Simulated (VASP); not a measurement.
# Nb₁₁Sn₄: nudged elastic band

Nb₁₁Sn₄, defect, 15 atoms in the cell. PBE, nudged elastic band; PAW potentials Sn_d, Nb_sv (PBE set).

Path: a Nb atom hops into a neighbouring Nb vacancy; Moving images: 1.

## Input

INCAR.step1:
```
SYSTEM = Nb11Sn4
PREC = Normal
ENCUT = 500
EDIFF = 1E-6
ISMEAR = 1
SIGMA = 0.1
LREAL = .FALSE.
LASPH = .TRUE.
NELM = 100
ALGO = Normal
LWAVE = .FALSE.
LCHARG = .FALSE.
IBRION = 2
NSW = 100
ISIF = 2
EDIFFG = -0.02
POTIM = 0.5
KPAR = 8
```

INCAR.step3:
```
SYSTEM = Nb11Sn4
PREC = Normal
ENCUT = 500
EDIFF = 1E-6
ISMEAR = 1
SIGMA = 0.1
LREAL = .FALSE.
LASPH = .TRUE.
NELM = 100
ALGO = Normal
LWAVE = .FALSE.
LCHARG = .FALSE.
IBRION = 1
POTIM = 0.3
NSW = 200
EDIFFG = -0.05
SPRING = -5
IMAGES = 1
KPAR = 8
```

KPOINTS:
```
Automatic mesh
0
Gamma
  4 4 4
  0 0 0
```

00/POSCAR:
```
Nb11Sn4
1.0
    0.0000000000      5.2821000000      5.2821000000
    5.2821000000      0.0000000000      5.2821000000
    5.2821000000      5.2821000000      0.0000000000
Sn Nb
4 11
Direct
    0.2501705127      0.2364922758      0.2498294873
    0.7364922758      0.7501705127      0.7635077242
    0.0135077242      0.9998294873      0.0001705127
    0.4998294873      0.5135077242      0.4864922758
    0.8750000000      0.3750000000      0.6250000000
    0.6267698129      0.1267698129      0.8732301871
    0.1232301871      0.6232301871      0.3767698129
    0.8621413097      0.1259866663      0.3855408585
    0.3736688345      0.6144591415      0.8740133337
    0.8878586903      0.6240133337      0.1236688345
    0.3763311655      0.1355408585      0.6121413097
    0.1144591415      0.8736688345      0.6378586903
    0.6259866663      0.3621413097      0.1263311655
    0.1240133337      0.3878586903      0.8644591415
    0.6355408585      0.8763311655      0.3759866663
```

01/POSCAR:
```
Nb11Sn4
1.0
    0.0000000000      5.2821000000      5.2821000000
    5.2821000000      0.0000000000      5.2821000000
    5.2821000000      5.2821000000      0.0000000000
Sn Nb
4 11
Direct
    0.2644731231      0.2520308110      0.2355268769
    0.7520308110      0.7644731231      0.7479691890
    0.0085976490      1.0082882115     -0.0082882115
    0.5082882115      0.5085976490      0.4914023510
    0.8841714701      0.3841714701      0.6158285299
    0.5083120011      0.0083120011      0.9916879989
    0.1324194938      0.6324194938      0.3675805062
    0.8823039662      0.1344014270      0.3654694884
    0.3821748816      0.6345305116      0.8655985730
    0.8905405820      0.6261076449      0.1213833124
    0.3786166876      0.1380315393      0.6094594180
    0.1345305116      0.8821748816      0.6176960338
    0.6344014270      0.3823039662      0.1178251184
    0.1261076449      0.3905405820      0.8619684607
    0.6380315393      0.8786166876      0.3738923551
```

02/POSCAR:
```
Nb11Sn4
1.0
    0.0000000000      5.2821000000      5.2821000000
    5.2821000000      0.0000000000      5.2821000000
    5.2821000000      5.2821000000      0.0000000000
Sn Nb
4 11
Direct
    0.2801732586      0.2664950391      0.2198267414
    0.7664950391      0.7801732586      0.7335049609
    0.0031600747      1.0168382942     -0.0168382942
    0.5168382942      0.5031600747      0.4968399253
    0.8934385474      0.3934385474      0.6065614526
    0.3898947859     -0.1101052141      1.1101052141
    0.1416666667      0.6416666667      0.3583333333
    0.9022088625      0.1429963619      0.3454714407
    0.3906766652      0.6545285593      0.8570036381
    0.8926566681      0.6288047741      0.1188755292
    0.3811244708      0.1403369714      0.6073433319
    0.1545285593      0.8906766652      0.5977911375
    0.6429963619      0.4022088625      0.1093233348
    0.1288047741      0.3926566681      0.8596630286
    0.6403369714      0.8811244708      0.3711952259
```

POSCAR.step1:
```
Nb11Sn4
1.0
    0.0000000000      5.2821000000      5.2821000000
    5.2821000000      0.0000000000      5.2821000000
    5.2821000000      5.2821000000      0.0000000000
Sn Nb
4 11
Direct
    0.2500000000      0.2500000000      0.2500000000
    0.7500000000      0.7500000000      0.7500000000
    0.0000000000      0.0000000000      0.0000000000
    0.5000000000      0.5000000000      0.5000000000
    0.8750000000      0.3750000000      0.6250000000
    0.6250000000      0.1250000000      0.8750000000
    0.1250000000      0.6250000000      0.3750000000
    0.8750000000      0.1250000000      0.3750000000
    0.3750000000      0.6250000000      0.8750000000
    0.8750000000      0.6250000000      0.1250000000
    0.3750000000      0.1250000000      0.6250000000
    0.1250000000      0.8750000000      0.6250000000
    0.6250000000      0.3750000000      0.1250000000
    0.1250000000      0.3750000000      0.8750000000
    0.6250000000      0.8750000000      0.3750000000
```

POSCAR.step2:
```
Nb11Sn4
1.0
    0.0000000000      5.2821000000      5.2821000000
    5.2821000000      0.0000000000      5.2821000000
    5.2821000000      5.2821000000      0.0000000000
Sn Nb
4 11
Direct
    0.2500000000      0.2500000000      0.2500000000
    0.7500000000      0.7500000000      0.7500000000
    0.0000000000      0.0000000000      0.0000000000
    0.5000000000      0.5000000000      0.5000000000
    0.8750000000      0.3750000000      0.6250000000
    0.3750000000     -0.1250000000      1.1250000000
    0.1250000000      0.6250000000      0.3750000000
    0.8750000000      0.1250000000      0.3750000000
    0.3750000000      0.6250000000      0.8750000000
    0.8750000000      0.6250000000      0.1250000000
    0.3750000000      0.1250000000      0.6250000000
    0.1250000000      0.8750000000      0.6250000000
    0.6250000000      0.3750000000      0.1250000000
    0.1250000000      0.3750000000      0.8750000000
    0.6250000000      0.8750000000      0.3750000000
```

Commands (each step's output is kept before the next begins):
```
cat potpaw_PBE.64/Sn_d/POTCAR potpaw_PBE.64/Nb_sv/POTCAR > POTCAR
cp INCAR.step1 INCAR
cp POSCAR.step1 POSCAR
mpirun -np 8 vasp_std > vasp.out
cp POSCAR.step2 POSCAR
mpirun -np 8 vasp_std > vasp.out
# 00 and 02 hold the relaxed ends, the second shifted as a whole so that the mean position stays; the images between are interpolated (pair-distance (IDPP))
cp INCAR.step3 INCAR
mpirun -np 8 vasp_std > vasp.out
```

## Result

- Barrier (eV): 1.413
- Barrier of the reverse step (eV): 1.413
- Energy of the second end over the first (eV): 0.000
- Top of the path (share of its length): 0.50
- Length of the path (Å): 2.78
- Steps of the band: 6
- Ionic steps, all stages: 28
- Electronic steps, all stages: 268

Energy along the relaxed band:

| Image | Distance along the path (Å) | Energy above the first end (eV) | Slope along the path (eV/Å) | Largest force across the path (eV/Å) |
|---|---|---|---|---|
| 0 | 0.000 | 0.000 | relaxed end |  |
| 1 | 1.390 | 1.413 | -0.001 | 0.049 |
| 2 | 2.780 | -0.000 | relaxed end |  |

The cell is SnNb3 (16 atoms) with one Nb atom missing.

The two ends have the same energy within 0.01 eV.

Limits: the cell holds 15 atoms, so the vacancy or interstitial meets its own images and the barrier isn't that of a lone defect; the middle image stays on the straight, symmetric line between the sites; a way around it wasn't tried; a single image in the middle can't show two humps with a dip between them, and says nothing of the springs.

VASP 6.6.1 took 1364 s on 8 cores (AMD EPYC 7R13 (Zen 3)), a shared host.
